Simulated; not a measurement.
An input:

```yaml
crystal:
  lattice:
    - [4.295900512, 0.0, 0.0]
    - [0.0, 4.295900512, 0.0]
    - [0.0, 0.0, 4.295900512]
  atoms:
    - { symbol: K, position: [0.0, 0.0, 0.0] }
hamiltonian:
  xc: pbe
  pseudopotentials:
    kind: paw
    paw:
      K: "pseudopotentials/K.paw"
basis:
  ecutwfc: 420
  fft_grid_basis: typed
kpoints:
  mp_grid: { grid: [12, 12, 12], shift: [0, 0, 0] }
magnetization:
  spin_polarized: false
scf:
  occupations: { method: fermi_dirac, width: 0.1 }
```

Terminal output

```
Engine: dft, x86_64-unknown-linux-gnu
Pseudopotentials: kind: paw
Pseudopotential: K, paw, valence charge 9, recommended cutoff 420 eV (normal) 
Functional definition: PBE
  parameter kappa = 0.804
  parameter beta = 0.06672455060314922
  exchange = pbe_x(kappa = kappa, mu = beta*pi^2/3)
  correlation = pbe_c(beta = beta)
Crystal: 1 atoms, lattice volume = 79.280 Å³
Basis set: ecut = 420 eV, 1551 PW (Γ)
Bands: 9, of which v1, the nominal top of the filled ones, is band 5 counted from 1 (4 counted from 0)
Symmetry: 48 space group operations
Space group: Pm-3m (ITA 221), of the structure as read, at distance tolerance 4.3e-5 Å
k-points: 84 of 1728
Non-local potential: K, projectors of the file, l = 0: 3, l = 1: 2, l = 2: 2
PAW form: soft (Blöchl's): semilocal exchange-correlation on the pseudo side does not see the compensation charge
PAW one-centre angular grid: K, 110 points (default); XC on 64 Gauss nodes
Initial density: superposition of atomic densities (neutral atoms: chi_scale 0, normalization atom), corrected by the library's trained network
Initial wavefunctions: pseudopotential atomic-orbital guess
Functional: x = pbe(κ = 0.804, μ = 0.2195149727645171), c = pbe(β = 0.06672455060314922)
SCF iter   1: F=—  HF=-1537.692492 eV  |F-HF|=—  |Δ(HF+E_count)|=         —  Δρ=4.36e-4  dr2=1.48e-4  ethr=1.77e-3  ⟨swp⟩=5.3  Hψ=5522  notcnv=0
SCF iter   2: F=—  HF=-1537.692276 eV  |F-HF|=—  |Δ(HF+E_count)|=   2.17e-4  Δρ=3.34e-4  dr2=1.13e-4  ethr=1.65e-6  ⟨swp⟩=2.1  Hψ=1819  notcnv=0
SCF iter   3: F=—  HF=-1537.692378 eV  |F-HF|=—  |Δ(HF+E_count)|=   1.03e-4  Δρ=2.50e-4  dr2=2.91e-5  ethr=1.25e-6  ⟨swp⟩=2.0  Hψ=1140  notcnv=0
SCF iter   4: F=—  HF=-1537.692384 eV  |F-HF|=—  |Δ(HF+E_count)|=   5.84e-6  Δρ=1.42e-4  dr2=1.12e-5  ethr=3.24e-7  ⟨swp⟩=1.5  Hψ=801  notcnv=0
SCF iter   5: F=—  HF=-1537.692381 eV  |F-HF|=—  |Δ(HF+E_count)|=   3.25e-6  Δρ=7.20e-5  dr2=3.66e-6  ethr=1.24e-7  ⟨swp⟩=2.0  Hψ=1136  notcnv=0
SCF iter   6: F=—  HF=-1537.692380 eV  |F-HF|=—  |Δ(HF+E_count)|=   1.24e-6  Δρ=3.37e-5  dr2=8.06e-7  ethr=4.07e-8  ⟨swp⟩=2.0  Hψ=1128  notcnv=0
SCF iter   7: F=-1537.692379 eV  HF=-1537.692379 eV  |F-HF|=1.93e-8  |Δ(HF+E_count)|=   3.45e-7  Δρ=5.83e-6  dr2=2.38e-8  ethr=1.11e-9  ⟨swp⟩=1.0  Hψ=2328  notcnv=0
SCF 1 converged in 7 iterations: F = -1537.692379 eV  dr2 = 2.38e-8
SCF converged after 7 iterations
Free energy (F): -1537.692379 eV
Harris-Foulkes:  -1537.692379 eV  (|F-HF|=1.93e-8)
Internal energy: -1537.666140 eV  (E = F + TS)
E sigma→0 (E₀):  -1537.679260 eV
Entropy (-TS):   -0.026239 eV (-26.239 meV/atom)
Fermi energy:    1.497347 eV
--- Per-component energies (eV) ---
  E_band       = -146.858698
  E_kinetic    = 252.086831
  E_local      = -783.961154  (includes V_loc(G=0)·N_el)
  E_nonlocal   = 12.966736
  E_hartree    = 281.943411
  E_xc         = -133.674989
  E_vxc        = -162.930281  (∫ρ·V_xc dr)
  E_paw        = -781.852515  (= ΣΔE_a)
  E_vpaw       = -28.903631  (= ΣTr[D̂ρ^β])
  E_aug_tail   = -0.000003  (compensation charges beyond the density's cutoff)
  E_ewald      = -385.174458
  E_smearing   = -0.026239  (= −TS)
  E_closure    = -0.000000  (closes the sum)
  Σ components = -1537.692379   (vs F -1537.692379, Δ=0.00e0)
```

The run behind this took 4.7 s (wall time) on one thread (processor not recorded). The program was a development build.
